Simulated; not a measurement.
## LuZn, settings compared

input.yaml:

```yaml
crystal:
  lattice:
    - [3.58692341, 0.02952035, -3.53691759]
    - [0.03279927, 7.26889233, -0.02624243]
    - [3.64600831, 0.00327892, 3.59600149]
  atoms:
    - { symbol: Lu, position: [0.082525, 0.024731, 0.928746] }
    - { symbol: Lu, position: [0.992802, 0.507806, 0.017291] }
    - { symbol: Lu, position: [0.447845, 0.98138, 0.505192] }
    - { symbol: Lu, position: [0.542552, 0.496299, 0.487612] }
    - { symbol: Zn, position: [0.057035, 0.242779, 0.425645] }
    - { symbol: Zn, position: [0.952106, 0.74535, 0.506891] }
    - { symbol: Zn, position: [0.62754, 0.257546, 0.997248] }
    - { symbol: Zn, position: [0.525955, 0.718789, 0.03091] }
kpoints:
  mp_grid: { grid: [4, 3, 4], shift: [0.0, 0.5, 0.0] }
magnetization:
  spin_polarized: false
scf:
  occupations: { method: fermi_dirac }
hamiltonian:
  pseudopotentials: { kind: paw }
  xc: r2scan
basis:
  ecutwfc: 500
output:
  forces: true
  stress: true
  eigenvalues: true
```

The command:

```bash
dft run input.yaml --threads 1 --pin off --max-ram 2560MiB --backend cpu --events-out ev --progress --plain --runs-dir out
```

Origin of the cell: a known structure type with other elements, at an estimated volume, so it need not be a known compound.

The smearing width isn't typed, so it takes its default of 0.1 eV.

Output of this run (shortened):

```
SCF iter   1: F=—  HF=-72278.383370 eV  Δρ=1.45e-2  dr2=2.62e-1  dr2_τ=4.98e-2  defer=8
SCF iter   2: F=—  HF=-72278.315628 eV  Δρ=5.16e-3  dr2=4.23e-2  dr2_τ=1.02e-2  defer=40
SCF iter   3: F=—  HF=-72278.289923 eV  Δρ=3.54e-3  dr2=2.89e-2  dr2_τ=6.30e-4  defer=40
SCF iter   4: F=—  HF=-72278.291062 eV  Δρ=2.05e-3  dr2=9.88e-3  dr2_τ=2.99e-4  defer=40
SCF iter   5: F=—  HF=-72278.287006 eV  Δρ=1.08e-3  dr2=1.88e-3  dr2_τ=2.17e-5  defer=40
[… 3 lines left out …]
SCF iter   9: F=—  HF=-72278.287121 eV  Δρ=3.36e-5  dr2=2.85e-6  dr2_τ=1.23e-7  defer=40
SCF iter  10: F=—  HF=-72278.287123 eV  Δρ=2.78e-5  dr2=1.33e-6  dr2_τ=3.96e-8  defer=40
SCF iter  11: F=—  HF=-72278.287123 eV  Δρ=1.77e-5  dr2=5.78e-7  dr2_τ=1.84e-8  defer=40
SCF iter  12: F=—  HF=-72278.287123 eV  Δρ=9.22e-6  dr2=1.77e-7  dr2_τ=2.48e-9  defer=40
SCF iter  13: F=-72278.287123 eV  HF=-72278.287123 eV  Δρ=3.33e-6  dr2=3.47e-8  dr2_τ=8.82e-10
SCF 1 converged in 13 iterations: F = -72278.287123 eV  dr2 = 3.47e-8
SCF converged after 13 iterations
Free energy (F): -72278.287123 eV
Harris-Foulkes:  -72278.287123 eV  (|F-HF|=3.64e-8)
Internal energy: -72278.139869 eV  (E = F + TS)
E sigma→0 (E₀):  -72278.213496 eV
Entropy (-TS):   -0.147254 eV (-18.407 meV/atom)
Fermi energy:    11.806626 eV
--- Per-component energies (eV) ---
  E_band       = -53.278503
  E_kinetic    = 2190.555112
  E_local      = -34456.646648  (includes V_loc(G=0)·N_el)
  E_nonlocal   = 4725.807598
  E_hartree    = 14471.199171
  E_xc         = -1352.968945
  E_vxc        = -1383.880792  (∫ρ·V_xc dr)
  E_paw        = -36909.743356  (= ΣΔE_a)
  E_vpaw       = -148.754427  (= ΣTr[D̂ρ^β])
  E_aug_tail   = -0.000149  (compensation charges beyond the density's cutoff)
  E_vtau       = 77.249141  (kinetic-family band-sum trace: ∫τ·v_τ [+ j·A + Jᵃ·Aᵃ] dr)
  E_ewald      = -20948.322270
  E_core_change = 1.979617  (= ΣΔE_core)
  E_smearing   = -0.147254  (= −TS)
  Σ components = -72278.287123   (vs F -72278.287123, Δ=0.00e0)
--- Forces (eV/Å), atoms counted from 1 ---
  atom   1  Lu     0.217135    -0.177619     1.967438
[… 2 lines left out …]
  atom   4  Lu    -0.204482    -0.848861     1.177314
  atom   5  Zn    -0.283285     0.199248     0.858776
  atom   6  Zn     0.358677     0.395847    -0.635879
  atom   7  Zn    -1.156709    -0.805416     1.188458
  atom   8  Zn    -0.552307     0.775560    -0.152139
  max |Σ_I F_I| component: 3.04e-5 eV/Å
--- Stress (GPa, compression-positive) ---
       -5.345947      -0.174238      -1.710662
       -0.174237      -3.833806      -0.006461
       -1.710661      -0.006461      -0.119039
  P = ⅓ Tr σ = -3.0996 GPa (-30.996 kbar)
```

The same input was run again with these changes:

1. `kpoints.mp_grid.grid` [4, 3, 4] → [1, 1, 1]; `scf.algorithm` default → direct_min
2. `kpoints.mp_grid.shift` [0.0, 0.5, 0.0] → [0.5, 0.5, 0.5]; `magnetization` { spin_polarized: false } → { spin_polarized: true } (starts: small); `scf.mixing.algorithm` default → msr1; `scf.mixing.beta` default → 0.05; typed moments: Lu1 0.2, Lu2 0.2, Lu3 0.2, Lu4 0.2, Zn5 0.2, Zn6 0.2, Zn7 0.2, Zn8 0.2
3. `crystal.symmetry` default → { detect: false }
4. `crystal.symmetry` default → { detect: false }; `basis.ecutwfc` 500 → "500 eV"

| run | end | SCF iterations | P (GPa) | max force component (eV/Å) | gap on mesh (eV) | moment (μB) | ΔE(σ→0) (meV/atom) |
| --- | --- | --- | --- | --- | --- | --- | --- |
| base | converged | 13 | -3.10 | 2.463 | none | – | 0 |
| 1 | converged | 7 | -8.20 | 2.641 | 1.39 | – | 33.47 |
| 2 | converged | 20 | -3.07 | 2.408 | none | 0.00 | 3.17 |
| 3 | converged | 13 | -3.10 | 2.463 | none | – | 0.00 |
| 4 | converged | 13 | -3.10 | 2.463 | none | – | 0.00 |

Energies are compared only where functional, datasets, charge and starting cell are the same.

Not properties of the system: run 1 (too coarse or loose: `kpoints.mp_grid.grid` = [1, 1, 1]).

Caveats of the base run: no spin-orbit coupling, though heavy elements are present; the k mesh is coarse if the cell is a metal.

Run 2: a starting moment was lost.

Time of the base run: 140 s of wall time on 1 CPU thread(s) of a shared host, from the program's own first density.
